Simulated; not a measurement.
The cell is a free-standing MXene monolayer of Y₂CF₂; cell and atoms were relaxed with r2SCAN. The sheet's in-plane cell has a = 3.565 Å, b = 3.565 Å (γ = 120.0°), and its outermost atoms lie 5.05 Å apart along the normal. C is surrounded by 6 Y at 2.47 Å; Y is surrounded by 3 F at 2.36 Å and 3 C at 2.47 Å; F is surrounded by 3 Y at 2.36 Å.

```
C Y F
1.0
     3.56545    0.00000    0.00000
    -1.78272    3.08777    0.00000
     0.00000    0.00000   33.20000
C Y F
1 2 2
Direct
  0.00000 0.00000 0.30120
  0.33333 0.66667 0.34250
  0.66667 0.33333 0.25991
  0.66667 0.33333 0.37729
  0.33333 0.66667 0.22512
```
The sheet repeats along a and b alone.

The questions ask for values computed with an electronic-structure code on this geometry. Simulation only: non-magnetic, and no claim that this is the phase found in nature.

Q: What gap does r2SCAN give, and where are the band edges?

A: r2SCAN gives an indirect gap of 1.42 eV, from Γ to M; the least direct gap is 1.60 eV at M.

Q: What does LDA give for the gap (12×12×1 mesh)?

A: LDA gives an indirect gap of 1.05 eV, from Γ to M; the least direct gap is 1.22 eV at M. The gap differs by -0.37 eV from r2SCAN's.

Q: What does PBE+SOC give for the gap (12×12×1 mesh)?

A: PBE+SOC gives an indirect gap of 1.13 eV, from Γ to M; the least direct gap is 1.31 eV at M. Spin-orbit coupling itself accounts for -0.003 eV. The gap differs by -0.29 eV from r2SCAN's.

Q: How does the gap change from r2SCAN to PBE0 (6×6×1)?

A: PBE0 gives an indirect gap of 2.62 eV, from Γ to M; the least direct gap is 2.84 eV at M. The gap differs by +1.20 eV from r2SCAN's.

Q: Order these levels by the gap that they give, smallest first.
A. HSE06
B. r2SCANh
C. PBE
D. r2SCAN
E. LDA
F. PBE0

A: E (1.05 eV), C (1.13 eV), D (1.42 eV), A (1.92 eV), B (1.97 eV), F (2.62 eV).

Only the levels marked +SOC include spin-orbit coupling.

The meshes of the hybrids are coarse, so their gaps aren't converged to the digits shown.

For some runs the program warns that the potential is rough where the density is thin, which bears on empty states near the vacuum.

Time and hardware: 9 timed runs behind this (inputs of 5 atoms) needed 4.2 s to 6 min of wall time each (median 31 s), on 4 threads of Arm Neoverse V2. Among them: LDA single point, 4.2 s; PBE band structure, 5.3 s; PBE relaxation, 25 s; r2SCAN relaxation, 39 s; HSE06 single point, 2 min; r2SCANh single point, 6 min. Launch command: `dft run input.yaml --threads 4 --pin off --max-ram 5529MiB --backend cpu --events-out ev --progress --plain --runs-dir out`. Each time covers all that its run computed. The hosts were shared with other jobs. The program was a development build.
